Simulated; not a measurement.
The cell is an ordered 8-atom cell of Al4AsN3 on the zincblende lattice (Pmm2); cell and atoms were relaxed with r2SCAN. It is orthorhombic, Pmm2 (No. 25); conventional cell a = 3.205 Å, b = 6.844 Å, c = 4.597 Å, 12.60 Å³ an atom. N is surrounded by 4 Al at 1.91–1.99 Å; Al is surrounded by 3 N at 1.89–1.91 Å and 1 As at 2.36 Å; N is surrounded by 4 Al at 1.89–1.94 Å; Al is surrounded by 4 N at 1.94 Å; As is surrounded by 4 Al at 2.36–2.40 Å; Al is surrounded by 2 N at 1.99 Å and 2 As at 2.40 Å.

The questions ask for values computed with a plane-wave code on this geometry. No magnetic order and no zero-point or thermal motion; the cell was built from a prototype and may be hypothetical.

Problem. What gap does PBE give, and where are the band edges?

Solution. PBE gives no gap: the lowest nominally empty band dips 1.58 eV below the top of the last filled one (its bottom at Γ–X (0.25 of the way from Γ), the top at Z), so the cell is a metal or semimetal at this level.

Problem. Estimate the gap with PBE+SOC on 8×4×6.

Solution. With PBE+SOC the bands overlap by 1.58 eV (counted from 1, band 42 peaks at Z and band 43 bottoms out at Γ–X (0.25 of the way from Γ)): no gap.

Problem. Estimate the gap with r2SCAN on 8×4×6.

Solution. With r2SCAN the bands overlap by 1.39 eV (counted from 1, band 21 peaks at Z and band 22 bottoms out at Γ–X (0.25 of the way from Γ)): no gap.

Problem. What do these levels agree on?

Solution. No level opens a gap, but no hybrid is among them, and semilocal functionals can close a real gap.

Only the levels marked +SOC include spin-orbit coupling.

Where an edge lies off the special points, it is a point of the mesh or the k point where a search put PBE's edge or least direct gap, reused for the other functionals, whose own edges may lie a little apart.

Cost: 5 timed runs behind this (inputs of 8 atoms) needed 11 to 55 s of wall time each (median 29 s), on 2 threads of AMD EPYC 7R13 (Zen 3), plus one NVIDIA H100 GPU for one of the runs. Among them: PBE band structure, 11 s on 2 threads; r2SCAN single point, 16 s on 2 threads; r2SCAN relaxation, 45 s on 2 threads; PBE relaxation, 55 s on 2 threads. This isn't a like-for-like benchmark. The hosts were shared, so the times are rough. The program was a development build.
